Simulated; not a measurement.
Computed with an electronic-structure code, DFT PBE, scalar-relativistic, plane waves, PAW. All cells share a 420 eV cutoff and Γ-centred k meshes spaced about 0.3 Å⁻¹ or finer (0.25 for metals, 2π included). No spin polarisation.

Temperature and zero-point effects are left out.

Two relaxed structures of Al2InN3:

A.

Space group P6_3mc (No. 186). a = 3.265 Å, b = 3.265 Å, c = 16.052 Å, α = 90.00°, β = 90.00°, γ = 120.00°
```json
{"atom": "Al", "site": "2b", "symmetry": "3m.", "x": "0.6667", "y": "0.3333", "z": "0.5066"}
{"atom": "Al", "site": "2b", "symmetry": "3m.", "x": "0.6667", "y": "0.3333", "z": "0.1603"}
{"atom": "In", "site": "2b", "symmetry": "3m.", "x": "0.3333", "y": "0.6667", "z": "0.3341"}
{"atom": "N", "site": "2b", "symmetry": "3m.", "x": "0.6667", "y": "0.3333", "z": "0.6248"}
{"atom": "N", "site": "2b", "symmetry": "3m.", "x": "0.6667", "y": "0.3333", "z": "0.2774"}
{"atom": "N", "site": "2b", "symmetry": "3m.", "x": "0.3333", "y": "0.6667", "z": "0.4718"}
```

B.

Space group P3m1 (No. 156). a = 3.255 Å, b = 3.255 Å, c = 8.083 Å, α = 90.00°, β = 90.00°, γ = 120.00°
```csv
atom,site,symmetry,x,y,z
Al,1b,3m.,0.3333,0.6667,0.0131
Al,1c,3m.,0.6667,0.3333,0.3230
In,1a,3m.,0.0000,0.0000,0.6697
N,1a,3m.,0.0000,0.0000,0.9415
N,1b,3m.,0.3333,0.6667,0.2484
N,1c,3m.,0.6667,0.3333,0.5543
```

Question: Which would you expect to be lower, and how large is the difference?

Answer: A is lower, by 14 meV/atom. A has Al and In ordered on wurtzite sites, space group P6_3mc (No. 186), 12.4 Å³/atom and a gap of 1.23 eV on its mesh; B has Al and In ordered on zinc blende sites, space group P3m1 (No. 156), 12.4 Å³/atom and a gap of 1.10 eV. In A, Al on its first site has 4 N at 1.90–1.97 Å; In has 4 N at 2.09–2.21 Å; around N on its first site lie 4 Al at 1.90–1.97 Å; 3 more sites not described. In B, Al on its first site is surrounded by 4 N at 1.90–1.97 Å; In has 4 N at 2.10–2.20 Å; around N on its first site lie 3 Al at 1.97 Å and 1 In at 2.20 Å; 3 more sites not described. Both come from trial cells of a structure search, whose lowest cell (Cmc2_1, 12.2 Å³/atom) lies 99 meV/atom below the lower of the two.

Kohn–Sham gaps at this level usually fall short of measured ones. Cells relaxed within their symmetry can be saddle points. Some structure types and database cells were kept out of the candidates from the start, so a known form may be missing.

Time and hardware: 3 of the runs behind this (PBE cell relaxation; inputs of 6 to 12 atoms) took 95 s to 3 min of wall time each, on one thread of Intel Xeon at 2.5 GHz (Skylake/Cascade Lake). Launch command: `dft run input.yaml --threads 1 --pin off --max-ram 2560MiB --backend cpu --events-out ev --progress --plain --runs-dir out`. The hosts were shared, and the program was a development build.
